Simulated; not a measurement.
Computed with DFT PBE, scalar-relativistic, plane waves, PAW. Settings: cutoff 420 eV, Γ-centred meshes spaced at most about 0.3 Å⁻¹, and about 0.25 Å⁻¹ or finer for metals (2π included), Gaussian smearing. No spin polarisation.

These are static total energies at zero pressure.

Compare these two cells of Al5Cl, each relaxed at this level.

A.

```xyz
6
Lattice="5.5259 0.0000 0.0000 -2.7629 4.7856 0.0000 0.0000 0.0000 4.5783" Properties=species:S:1:pos:R:3 pbc="T T T"
Al    2.7629    1.5952    0.0000
Al    2.7629    0.0000    2.2891
Al    1.3815    2.3928    2.2891
Al   -1.3815    2.3928    2.2891
Al    0.0000    3.1904    0.0000
Cl    0.0000    0.0000    0.0000
```

B.

```xyz
6
Lattice="3.0074 0.0000 0.0000 0.0000 3.0074 0.0000 0.0000 0.0000 11.7430" Properties=species:S:1:pos:R:3 pbc="T T T"
Al    1.5037    1.5037    3.9596
Al    1.5037    1.5037    7.7834
Al    0.0000    0.0000    2.0946
Al    0.0000    0.0000    9.6484
Al    0.0000    0.0000    5.8715
Cl    1.5037    1.5037    0.0000
```

Question: Which would you expect to be lower, and how large is the difference?

Answer: B is lower, by 123 meV/atom. A has space group P6/mmm (No. 191), 20.2 Å³/atom and no gap on its mesh; B has space group P4/mmm (No. 123), 17.7 Å³/atom and no gap. Counting Al atoms around Cl (those within 1.25 times the shortest such distance or 1.15 times the sum of covalent radii, 1.27 where that leaves under three; a plus sign parts nearer from farther groups; the shortest distance is added where it exceeds 1.18 times the sum of covalent radii), A has Cl 6+12 from 3.2 Å and B has Cl 8 from 3.0 Å. The denser one is the lower, and pressure would at first widen the difference. In A, around Al on a site of symmetry -6m2 lie 6 Al at 2.79 Å, 3 Al at 3.19 Å and 3 Cl at 3.19 Å; Al on a site of symmetry mmm has 8 Al at 2.76–2.79 Å and 4 Cl at 3.59 Å; Cl has 6 Al at 3.19 Å and 12 Al at 3.59 Å (long against the sum of covalent radii). In B, Al on a site of symmetry 4mm is surrounded by 12 Al at 2.83–3.01 Å; around Al on a second site of symmetry 4mm lie 4 Al at 2.83 Å, 4 Cl at 2.98 Å and 4 Al at 3.01 Å; around Cl lie 8 Al at 2.98 Å and 4 Cl at 3.01 Å; 1 more site not described. Both come from invented guesses.

Cells relaxed within their symmetry can be saddle points.
